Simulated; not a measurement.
# SnSi$_{2}$Ge: zone-centre modes under pressure

SnSi$_{2}$Ge, R3m, a = 4.080 Å, c = 20.063 Å. The structure is a made-up candidate, not known to be the stable one. The program: PBEsol, PAW, 420 eV, Γ-centred 12×12×12 mesh on 4 atoms, Fermi-Dirac smearing 0.15 eV; no spin polarisation. Cell and atoms are relaxed at each pressure with the symmetry kept; optical modes at Γ by linear response, in cm⁻¹, matched by rank (the highest 3 distinct ones).

| P (GPa) | V (Å³/atom) | ω1 | ω2 | ω3 |
| --- | --- | --- | --- | --- |
| 0 | 24.099 | 351.8 | 358.6 | 377.8 |
| 3 | 23.141 | 368.4 | 374.6 | 395.9 |
| 10 | 21.492 | ? | ? | ? |

Get each mode's Grüneisen parameter γ = −d ln ω/d ln V from the other rows and predict the missing frequencies.

ln(V/V0) = 0.0000, -0.0406, -0.1145; a line through ln(ω/ω0) of the 2 known rows gives ω1: γ = 1.136, predicted 400.7, computed 392.1; ω2: γ = 1.075, predicted 405.6, computed 411.3; ω3: γ = 1.153, predicted 431.1, computed 431.1. The worst miss is 2.2 %: γ isn't constant over this range. In a metal these frequencies hang on the mesh and smearing.

Cost: 3 timed runs behind this (PBEsol phonon) took 5.8 to 6 min of wall time each, on 2 threads of Intel Xeon 6975P-C (Granite Rapids). Launch command: `dft run input.yaml --threads 2 --pin off --max-ram 6144MiB --backend cpu --events-out ev --progress --plain --runs-dir out`. The hosts were shared, and the program was a development build.
